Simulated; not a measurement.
Piezoelectric tensor of CaMgCdAs2

Level of theory: DFT PBE, scalar-relativistic, plane waves, PAW. Settings: 420 eV plane-wave cutoff, Γ-centred 6×6×4 mesh, fixed occupations. No spin polarisation.

Equilibrium structure at this level:
```xyz
5
Lattice="4.4090 0.0000 0.0000 -2.2045 3.8183 0.0000 0.0000 0.0000 7.1776" Properties=species:S:1:pos:R:3 pbc="T T T"
Ca    0.0000    0.0000   -0.0068
Mg    2.2045    1.2728    2.6373
Cd    0.0000    2.5456    4.5310
As    0.0000    2.5456    1.7407
As    2.2045    1.2728    5.4531
```

The cell was built by swapping an element in a database structure (itself possibly hypothetical) and relaxing; it need not be the stable form of this composition.

Question: Give the relaxed-ion proper piezoelectric stress tensor e_iJ (C/m², Voigt columns xx yy zz yz xz xy).

Answer:
```
x    0.000  0.000  0.000  0.000  0.016  0.031
y    0.031 -0.031  0.000  0.016  0.000  0.000
z    0.024  0.024  0.222  0.000  0.000  0.000
```
Signs follow the orientation of the cell as given.

Question: With the elastic constants (GPa, Voigt order)
C11 = 99.7, C12 = 33.0, C13 = 25.9, C14 = -0.4, C22 = 99.7, C23 = 25.9, C24 = 0.4, C33 = 82.4, C44 = 32.8, C55 = 32.8, C56 = -0.4, C66 = 33.3 GPa; the others vanish.
find the strain coefficients d = e·C⁻¹ (pC/N).

Answer:
```
x    0.00  0.00  0.00  0.00  0.49  0.93
y    0.46 -0.46  0.00  0.49  0.00  0.00
z   -0.39 -0.39  2.94  0.00  0.00  0.00
```

Cost: 1 run of about 15 core-minutes, on Arm Neoverse V2 (shared hosts).